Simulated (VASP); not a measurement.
## From VASP inputs to the unnamed code: ZnSnN$_{2}$ (strained II-IV-V2 ordering on zincblende lattice)

INCAR

```
ISMEAR = -1
IBRION = -1
EDIFF = 1E-7
NSW = 0
SIGMA = 0.02
LWAVE = .FALSE.
ISIF = 2
NBANDS = 26
LCHARG = .FALSE.
PREC = Accurate
LASPH = .TRUE.
GGA = PE
LREAL = .FALSE.
NELM = 120
ENCUT = 520
```

KPOINTS

```
KPOINTS created by Atomic Simulation Environment
0
Gamma
8 8 8
0 0 0
```

KPOINTS_OPT

```
special points
9
Reciprocal
0.0000000000 0.0000000000 0.0000000000 1
-0.5000000000 -0.5000000000 -0.5000000000 1
-0.5000000000 -0.1879830751 -0.8120169249 1
-0.1879830751 0.1879830751 -0.5000000000 1
0.0000000000 0.0000000000 -0.5000000000 1
0.0000000000 0.3439915375 -0.3439915375 1
-0.3439915375 0.0000000000 -0.6560084625 1
-0.5000000000 0.0000000000 -0.5000000000 1
0.2229820000 0.2229820000 0.2229820000 1
```

POSCAR

```
Zn Sn N
 1.0000000000000000
     1.6091965652812570    0.9290700701274882    5.6490733431027413
    -1.6091965652812570    0.9290700701274882    5.6490733431027413
     0.0000000000000000   -1.8581401403049758    5.6490733430945186
 Zn  Sn  N
   1   1   2
Cartesian
  1.6091965652812565  0.9290700701273598  5.6925847007992862
  0.0000000000000000 -0.0000000000246408  8.3519336385371066
 -0.0000000000000000 -0.0000000000187505  6.3554947954471741
 -0.0000000000000000 -0.0000000000439794 14.9066952629836162
```

VASP ran with the recommended PBE PAW datasets (36 valence electrons in the cell).

Question: Write an unnamed-code input for this cell and level of theory.

Answer: 

```yaml
crystal:
  lattice:
    - [1.6091965653, 0.9290700701, 5.6490733431]
    - [-1.6091965653, 0.9290700701, 5.6490733431]
    - [0.0, -1.8581401403, 5.6490733431]
  atoms:
    - { symbol: Zn, position: [1.0025674628, 0.0025674628, 0.0025674628] }
    - { symbol: Sn, position: [0.4928202752, 0.4928202752, 0.4928202752] }
    - { symbol: "N", position: [0.3750169517, 0.3750169517, 0.3750169517] }
    - { symbol: "N", position: [0.8795953105, 0.8795953105, 0.8795953105] }
kpoints:
  mp_grid: { grid: [8, 8, 8] }
  band_path:
    path:
      - [0.0, 0.0, 0.0]
      - [-0.5, -0.5, -0.5]
      - [-0.5, -0.1879830751, -0.8120169249]
      - [-0.1879830751, 0.1879830751, -0.5]
      - [0.0, 0.0, -0.5]
      - [0.0, 0.3439915375, -0.3439915375]
      - [-0.3439915375, 0.0, -0.6560084625]
      - [-0.5, 0.0, -0.5]
      - [0.222982, 0.222982, 0.222982]
    npoints: 1
hamiltonian:
  xc: pbe
scf:
  occupations: { method: fermi_dirac, width: 0.02 }
  n_extra_bands: 5
output:
  forces: true
  stress: true
  eigenvalues: true
  write_density: true
  write_potential: true
  elf: true
  volumetric_format: npy
```

Other inputs would serve too.

```json
{"": "gap between bands v and c", "VASP": "-0.04 eV (bands overlap: a metal)", "unnamed code": "-0.04 eV (bands overlap: a metal)"}
{"": "least direct gap", "VASP": "0.00 eV", "unnamed code": "0.00 eV"}
{"": "pressure", "VASP": "17.8 GPa", "unnamed code": "17.3 GPa"}
{"": "largest force", "VASP": "0.26 eV/Å", "unnamed code": "0.26 eV/Å"}
```

Each program uses its own PAW datasets. VASP's cell holds 36 valence electrons and the unnamed code's 36. The unnamed code's stress includes a Pulay correction; VASP's doesn't.

Timing: the PBE single point behind this (4 atoms in its input) took 3.9 min (wall time) on one MPI rank of Intel Xeon Platinum 8488C. The command was `mpirun -np 1 vasp_std`. The host was shared, so the time is rough.
